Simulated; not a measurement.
# ZrCu2 (F-43m) in the unnamed code: convergence with wavefunction cutoff

Aim: find how far wavefunction cutoff must go before the results for ZrCu2 settle, at r2SCAN. This setting moves, with any that are tied to it; all else stays.

Everything below comes from runs of the unnamed code. Logs are shortened: lines on timing, memory, paths and dates and some standing lists are left out, and cuts for length are marked.

## (1) The crystal as given

Symmetry: F-43m, No. 216, cubic system. Conventional cell: a = 5.397 Å, b = 5.397 Å, c = 5.397 Å, α = 90.00°, β = 90.00°, γ = 90.00°. Zr (site symmetry -43m) is surrounded by 4 Cu at 2.34 Å. Cu (site symmetry -43m) has 4 Zr at 2.34 Å and 4 Cu at 2.34 Å as nearest neighbours. Around Cu (site symmetry -43m) lie 4 Cu at 2.34 Å.

The cell was built by a generator and needn't be a form met in nature.

## (2) With wavefunction cutoff 400 eV

Input file input.yaml:

```yaml
crystal:
  lattice:
    - [0.0, 2.69843863, 2.69843863]
    - [2.69843863, 0.0, 2.69843863]
    - [2.69843863, 2.69843863, 0.0]
  atoms:
    - { symbol: Zr, position: [0.0, 0.0, 0.0] }
    - { symbol: Cu, position: [0.75, 0.75, 0.75] }
    - { symbol: Cu, position: [0.5, 0.5, 0.5] }
hamiltonian:
  xc: r2scan
  pseudopotentials: { kind: paw, source: jth }
kpoints:
  mp_grid: { grid: [7, 7, 7] }
scf:
  occupations: { method: fermi_dirac, width: 0.05 }
output:
  forces: true
  stress: true
  eigenvalues: true
basis:
  ecutwfc: "400 eV"
```

Potentials or basis: JTH PAW.

On the command line:

```
> dft run input.yaml --threads 2 --pin off --max-ram 5632MiB --backend cpu --events-out ev --progress --plain --runs-dir out
```

It took 1.2 s on 2 threads of AMD EPYC 9R45 (Zen 5), shared host; peak memory 0.35 GiB.

Results:

```
Free energy            : -17449.2444 eV
Pressure               : 57.1 GPa
Band gap on the k mesh : none (metal or under the smearing width)
```

## (3) With wavefunction cutoff 500 eV

input.yaml, as its differences from that of step 2:

```diff
@@ -21,2 +21,2 @@
 basis:
-  ecutwfc: "400 eV"
+  ecutwfc: "500 eV"
```

Potentials or basis: JTH PAW.

On the command line:

```
> dft run input.yaml --threads 2 --pin off --max-ram 5632MiB --backend cpu --events-out ev --progress --plain --runs-dir out
```

Wall time 1.4 s (2 threads of AMD EPYC 9R45 (Zen 5), shared host); peak memory 0.41 GiB.

Results:

```yaml
Free_energy: -17449.6046 eV
Pressure: 56.9 GPa
Band_gap_on_the_k_mesh: none (metal or under the smearing width)
```

## (4) With wavefunction cutoff 600 eV

input.yaml, as its differences from that of step 3:

```diff
@@ -21,2 +21,2 @@
 basis:
-  ecutwfc: "500 eV"
+  ecutwfc: "600 eV"
```

On the command line:

```
> dft run input.yaml --threads 2 --pin off --max-ram 5632MiB --backend cpu --events-out ev --progress --plain --runs-dir out
```

Run time: 1.6 s. Hardware: 2 threads of AMD EPYC 9R45 (Zen 5), shared host; peak memory 0.44 GiB.

What came out:

```yaml
Free_energy: -17449.8053 eV
Pressure: 56.9 GPa
Band_gap_on_the_k_mesh: none (metal or under the smearing width)
```

## (5) With wavefunction cutoff 700 eV

input.yaml, as its differences from that of step 4:

```diff
@@ -21,2 +21,2 @@
 basis:
-  ecutwfc: "600 eV"
+  ecutwfc: "700 eV"
```

On the command line:

```
> dft run input.yaml --threads 2 --pin off --max-ram 5632MiB --backend cpu --events-out ev --progress --plain --runs-dir out
```

It took 2.1 s on 2 threads of AMD EPYC 9R45 (Zen 5), shared host; peak memory 0.52 GiB.

What came out:

```
Free energy            : -17449.8313 eV
Pressure               : 56.9 GPa
Band gap on the k mesh : none (metal or under the smearing width)
```

## (6) With wavefunction cutoff 850 eV

input.yaml, as its differences from that of step 5:

```diff
@@ -21,2 +21,2 @@
 basis:
-  ecutwfc: "700 eV"
+  ecutwfc: "850 eV"
```

Potentials or basis: JTH PAW.

On the command line:

```
> dft run input.yaml --threads 2 --pin off --max-ram 5632MiB --backend cpu --events-out ev --progress --plain --runs-dir out
```

Run time: 2.5 s. Hardware: 2 threads of AMD EPYC 9R45 (Zen 5), shared host; peak memory 0.61 GiB.

The run converged. Its results:

```
Free energy            : -17449.8477 eV
Pressure               : 56.9 GPa
Band gap on the k mesh : none (metal or under the smearing width)
```

## (7) With wavefunction cutoff 1000 eV

input.yaml, as its differences from that of step 6:

```diff
@@ -21,2 +21,2 @@
 basis:
-  ecutwfc: "850 eV"
+  ecutwfc: "1000 eV"
```

On the command line:

```
> dft run input.yaml --threads 2 --pin off --max-ram 5632MiB --backend cpu --events-out ev --progress --plain --runs-dir out
```

Run time: 3.4 s. Hardware: 2 threads of AMD EPYC 9R45 (Zen 5), shared host; peak memory 0.58 GiB.

Results (log left out):

| Item | Value |
| --- | --- |
| Free energy | -17449.8631 eV |
| Pressure | 56.9 GPa |
| Band gap on the k mesh | none (metal or under the smearing width) |

## (8) With wavefunction cutoff 1200 eV

input.yaml, as its differences from that of step 7:

```diff
@@ -21,2 +21,2 @@
 basis:
-  ecutwfc: "1000 eV"
+  ecutwfc: "1200 eV"
```

On the command line:

```
> dft run input.yaml --threads 2 --pin off --max-ram 5632MiB --backend cpu --events-out ev --progress --plain --runs-dir out
```

Run time: 3.6 s. Hardware: 2 threads of AMD EPYC 9R45 (Zen 5), shared host; peak memory 0.73 GiB.

Results (log left out):

| Quantity | Value |
| --- | --- |
| Free energy | -17449.8661 eV |
| Pressure | 56.9 GPa |
| Band gap on the k mesh | none (metal or under the smearing width) |

## (9) With wavefunction cutoff 1400 eV

input.yaml, as its differences from that of step 8:

```diff
@@ -21,2 +21,2 @@
 basis:
-  ecutwfc: "1200 eV"
+  ecutwfc: "1400 eV"
```

Potentials or basis: JTH PAW.

On the command line:

```
> dft run input.yaml --threads 2 --pin off --max-ram 5632MiB --backend cpu --events-out ev --progress --plain --runs-dir out
```

It took 4.5 s on 2 threads of AMD EPYC 9R45 (Zen 5), shared host; peak memory 0.83 GiB.

The run converged. Its results:

| Property | Result |
| --- | --- |
| Free energy | -17449.8686 eV |
| Pressure | 56.9 GPa |
| Band gap on the k mesh | none (metal or under the smearing width) |

## (10) With wavefunction cutoff 1700 eV

input.yaml, as its differences from that of step 9:

```diff
@@ -21,2 +21,2 @@
 basis:
-  ecutwfc: "1400 eV"
+  ecutwfc: "1700 eV"
```

Potentials or basis: JTH PAW.

On the command line:

```
> dft run input.yaml --threads 2 --pin off --max-ram 5632MiB --backend cpu --events-out ev --progress --plain --runs-dir out
```

The program printed:

```text
Warning: the checks of this Zr dataset prove no rule for summing its radial tables, as where they were carried onto another mesh than they were made on, and Gregory's rule is taken, under which a leading mesh point left out moves its sums only by what lay on the interval it spanned. That does not make them correct, and they differ from Quantum ESPRESSO's on this file; a re-export a fraction of a mesh step off can move them. hamiltonian.pseudopotentials.radial_quadrature: simpson_from_first_knot sums it by `pw.x`'s rule; on a PAW file no value gives `pw.x`'s numbers. What more to know: hamiltonian.pseudopotentials.radial_quadrature, in the input reference
Warning: the checks of this Cu dataset prove no rule for summing its radial tables, as where they were carried onto another mesh than they were made on, and Gregory's rule is taken, under which a leading mesh point left out moves its sums only by what lay on the interval it spanned. That does not make them correct, and they differ from Quantum ESPRESSO's on this file; a re-export a fraction of a mesh step off can move them. hamiltonian.pseudopotentials.radial_quadrature: simpson_from_first_knot sums it by `pw.x`'s rule; on a PAW file no value gives `pw.x`'s numbers. What more to know: hamiltonian.pseudopotentials.radial_quadrature, in the input reference
Warning: RAYON_NUM_THREADS=2 ignored (pool sized by the plan → 2); use --threads N
Engine: dft, x86_64-unknown-linux-gnu
Pseudopotentials: kind: paw
Pseudopotential: Zr, paw, valence charge 12, recommended cutoff 990 eV (normal), Zr.paw
Pseudopotential: Cu, paw, valence charge 19, recommended cutoff 1350 eV (normal), Cu.paw
Functional definition: r2SCAN
  parameter k0 = 0.174
  parameter k1 = 0.065
  parameter a1 = 4.9479
  exchange = r2scan_x(k0 = k0, k1 = k1, a1 = a1)
  correlation = r2scan_c
Crystal: 3 atoms, lattice volume = 39.298 Å³
Basis set: ecut = 1700 eV, 6231 PW (Γ), exchange–correlation on 216×216×216 points (64 copies of the dense FFT grid, shifted against one another)
Bands: 30, of which v1, the nominal top of the filled ones, is band 25 counted from 1 (24 counted from 0)
Symmetry: 24 space group operations
Space group: F-43m (ITA 216), of the structure as read, at distance tolerance 3.4e-5 Å
k-points: 20 of 343 (time reversal used)
Non-local potential: Zr, projectors of the file, l = 0: 2, l = 1: 2, l = 2: 2
Non-local potential: Cu, projectors of the file, l = 0: 2, l = 1: 2, l = 2: 2
PAW form: soft (Blöchl's): semilocal exchange-correlation on the pseudo side does not see the compensation charge
PAW frozen core: Zr, regenerated for the run's functional (the file was generated under x = pbe(κ = 0.804, μ = 0.2195149727645171), c = pbe(β = 0.06672455060314922))
PAW frozen core: Cu, regenerated for the run's functional (the file was generated under x = pbe(κ = 0.804, μ = 0.2195149727645171), c = pbe(β = 0.06672455060314922))
PAW one-centre angular grid: Zr, 590 points (default); XC on 160 Gauss nodes
PAW one-centre angular grid: Cu, 590 points (default); XC on 160 Gauss nodes
Initial density: superposition of atomic densities (chi_scale 0.1, normalization cell, long waves kept (reshape's long-wave potential 0.00 eV rms))
Initial wavefunctions: pseudopotential atomic-orbital guess
Functional: x = r2scan, c = r2scan; τ floored in thin density (d = 2e-4 eV/Å³)
SCF iter   1: F=—  HF=-17453.241607 eV  |F-HF|=—  |Δ(HF+E_count)|=         —  Δρ=2.46e-1  dr2=2.26e1  dr2_τ=1.75e-1  ethr=3.10e-3  ⟨swp⟩=8.1  Hψ=3219  notcnv=0
preconditioner: auto → Kerker (q_TF=auto, 2.840 Å⁻¹)  [metal: Δε(μ)=0.043 eV  Ē_g=11.143 eV  σ=0.050 eV  W_gap=0.21  n_scr=14 (ndim 8)  ℏωp=33.5 eV  f_vac=0.000  D(μ)=3.80/eV (n_scr^D=58)]
SCF iter   2: F=—  HF=-17454.856636 eV  |F-HF|=—  |Δ(HF+E_count)|=    1.62e0  Δρ=1.69e-1  dr2=9.37e0  dr2_τ=4.62e-1  ethr=3.10e-3  ⟨swp⟩=4.0  Hψ=1807  notcnv=0  defer=1
SCF iter   3: F=—  HF=-17450.031893 eV  |F-HF|=—  |Δ(HF+E_count)|=    4.82e0  Δρ=3.73e-2  dr2=5.47e-1  dr2_τ=1.83e-2  ethr=3.10e-3  ⟨swp⟩=3.0  Hψ=1423  notcnv=0  defer=1
SCF iter   4: F=—  HF=-17450.176957 eV  |F-HF|=—  |Δ(HF+E_count)|=   1.45e-1  Δρ=6.90e-2  dr2=1.88e0  dr2_τ=2.98e-2  ethr=1.09e-3  ⟨swp⟩=3.0  Hψ=1426  notcnv=0  defer=1
SCF iter   5: F=—  HF=-17449.925932 eV  |F-HF|=—  |Δ(HF+E_count)|=   2.51e-1  Δρ=3.23e-2  dr2=3.80e-1  dr2_τ=1.10e-2  ethr=1.09e-3  ⟨swp⟩=2.0  Hψ=1089  notcnv=0
SCF iter   6: F=—  HF=-17449.881971 eV  |F-HF|=—  |Δ(HF+E_count)|=   4.40e-2  Δρ=1.36e-2  dr2=8.09e-2  dr2_τ=1.10e-3  ethr=7.60e-4  ⟨swp⟩=2.0  Hψ=755  notcnv=0
SCF iter   7: F=—  HF=-17449.871329 eV  |F-HF|=—  |Δ(HF+E_count)|=   1.06e-2  Δρ=4.01e-3  dr2=7.97e-3  dr2_τ=6.78e-5  ethr=1.62e-4  ⟨swp⟩=2.1  Hψ=867  notcnv=0
SCF iter   8: F=—  HF=-17449.870399 eV  |F-HF|=—  |Δ(HF+E_count)|=   9.30e-4  Δρ=2.02e-3  dr2=2.12e-3  dr2_τ=2.06e-5  ethr=1.59e-5  ⟨swp⟩=1.0  Hψ=632  notcnv=0
SCF iter   9: F=—  HF=-17449.870050 eV  |F-HF|=—  |Δ(HF+E_count)|=   3.49e-4  Δρ=6.98e-4  dr2=2.56e-4  dr2_τ=2.68e-6  ethr=4.25e-6  ⟨swp⟩=1.4  Hψ=632  notcnv=0
SCF iter  10: F=—  HF=-17449.870003 eV  |F-HF|=—  |Δ(HF+E_count)|=   4.69e-5  Δρ=1.38e-4  dr2=1.04e-5  dr2_τ=1.14e-7  ethr=5.12e-7  ⟨swp⟩=1.9  Hψ=737  notcnv=0
SCF iter  11: F=—  HF=-17449.869978 eV  |F-HF|=—  |Δ(HF+E_count)|=   2.51e-5  Δρ=1.15e-5  dr2=7.06e-8  dr2_τ=4.03e-9  ethr=2.00e-10  ⟨swp⟩=6.7  Hψ=3677  notcnv=0
SCF iter  12: F=-17449.869978 eV  HF=-17449.869978 eV  |F-HF|=3.90e-9  |Δ(HF+E_count)|=   6.01e-8  Δρ=7.62e-6  dr2=2.23e-8  dr2_τ=2.34e-10  ethr=1.41e-10  ⟨swp⟩=3.6  Hψ=2339  notcnv=0
SCF 1 converged in 12 iterations: F = -17449.869978 eV  dr2 = 2.23e-8
SCF converged after 12 iterations
Free energy (F): -17449.869978 eV
Harris-Foulkes:  -17449.869978 eV  (|F-HF|=3.90e-9)
Internal energy: -17449.841856 eV  (E = F + TS)
E sigma→0 (E₀):  -17449.855917 eV
Entropy (-TS):   -0.028122 eV (-9.374 meV/atom)
Fermi energy:    20.555700 eV
--- Per-component energies (eV) ---
  E_band       = -694.323374
  E_kinetic    = 940.566909
  E_local      = -6946.361867  (includes V_loc(G=0)·N_el)
  E_nonlocal   = -1959.515173
  E_hartree    = 2953.997188
  E_xc         = -320.957205
  E_vxc        = -444.730593  (∫ρ·V_xc dr)
  E_paw        = -4896.683006  (= ΣΔE_a)
  E_vpaw       = 1778.621553  (= ΣTr[D̂ρ^β])
  E_aug_tail   = 0.000203  (compensation charges beyond the density's cutoff)
  E_vtau       = 29.106981  (kinetic-family band-sum trace: ∫τ·v_τ [+ j·A + Jᵃ·Aᵃ] dr)
  E_ewald      = -7220.116728
  E_core_change = -0.772177  (= ΣΔE_core)
  E_smearing   = -0.028122  (= −TS)
  E_closure    = -0.000000  (closes the sum)
  Σ components = -17449.869978   (vs F -17449.869978, Δ=0.00e0)
--- Forces (eV/Å), atoms counted from 1 ---
  atom   1  Zr    -0.00000000     0.00000000     0.00000000
  atom   2  Cu    -0.00000000     0.00000000    -0.00000000
  atom   3  Cu     0.00000000    -0.00000000     0.00000000
  max |Σ_I F_I| component: 3.70e-17 eV/Å
--- Stress (GPa, compression-positive) ---
       56.869042       0.000000      -0.000000
        0.000000      56.869042      -0.000000
        0.000000      -0.000000      56.869042
  P = ⅓ Tr σ = 56.8690 GPa (568.690 kbar)
--- Band table (eV; the first three rows and the last of 20) ---
  k-point 0: bands = ["-97.5354", "-96.6594", "-53.3606", "-53.3606", "-53.3606", "-52.4698", "-52.4698", "-52.4698", "-29.4509", "-6.9161", "-6.9161", "-6.9161", "11.7061", "14.7167", "14.7167", "15.6888", "15.6888", "15.6888", "16.1798", "16.1798", "16.1798", "17.4694", "17.4694", "21.4740", "21.4740", "21.4740", "24.1232", "24.1232", "27.9520", "27.9520"]
  k-point 1: bands = ["-97.5354", "-96.6595", "-53.3607", "-53.3607", "-53.3607", "-52.4700", "-52.4697", "-52.4697", "-29.4465", "-6.9625", "-6.9222", "-6.9222", "12.1233", "14.8112", "14.8112", "15.4708", "15.6063", "15.6063", "16.3535", "16.3535", "16.3921", "17.4585", "17.4585", "20.7515", "21.3475", "21.3475", "23.6080", "23.6080", "27.4722", "29.0926"]
  k-point 2: bands = ["-97.5353", "-96.6596", "-53.3612", "-53.3612", "-53.3609", "-52.4705", "-52.4694", "-52.4694", "-29.4364", "-7.0645", "-6.9357", "-6.9357", "13.2223", "15.0611", "15.0611", "15.2811", "15.4866", "15.4866", "16.5559", "16.6766", "16.6766", "17.4164", "17.4164", "19.3769", "20.7813", "20.7813", "23.3923", "23.3923", "26.3583", "29.6641"]
  k-point 19: bands = ["-97.5351", "-96.6597", "-53.3634", "-53.3625", "-53.3591", "-52.4722", "-52.4684", "-52.4682", "-29.4209", "-7.0809", "-7.0512", "-6.9841", "14.2969", "14.9185", "15.2276", "15.3593", "15.4341", "15.9902", "16.5911", "16.8789", "17.4319", "17.5954", "17.7895", "18.5124", "19.5960", "20.7552", "23.2246", "24.1695", "25.0422", "25.9468"]
```

Run time: 6.2 s. Hardware: 2 threads of AMD EPYC 9R45 (Zen 5), shared host; peak memory 1.1 GiB.

Results:

* Free energy: -17449.8700 eV
* Pressure: 56.9 GPa
* Band gap on the k mesh: none (metal or under the smearing width)

## (11) Result

| wavefunction cutoff | energy less the tightest run, at zero smearing (meV/atom) | pressure (GPa) | SCF cycles | CPU time (s) | peak memory (GiB) |
| --- | --- | --- | --- | --- | --- |
| 400 eV | 208.51 | 57.14 | 12 | 2.2 | 0.35 |
| 500 eV | 88.46 | 56.93 | 12 | 2.6 | 0.41 |
| 600 eV | 21.57 | 56.89 | 12 | 3.1 | 0.44 |
| 700 eV | 12.89 | 56.92 | 12 | 4 | 0.52 |
| 850 eV | 7.41 | 56.88 | 12 | 4.9 | 0.61 |
| 1000 eV | 2.28 | 56.87 | 12 | 6.5 | 0.58 |
| 1200 eV | 1.30 | 56.87 | 12 | 7 | 0.73 |
| 1400 eV | 0.46 | 56.87 | 12 | 8.8 | 0.83 |
| 1700 eV | 0.00 | 56.87 | 12 | 12 | 1.1 |

Against the tightest run, the energy stays within 1 meV/atom from 1400 eV on; the pressure stays within 0.1 GPa from 500 eV on. The tightest run that finished is the yardstick and may itself not be fully converged.

Caveats: the pressure on the cell as given is tens of GPa.
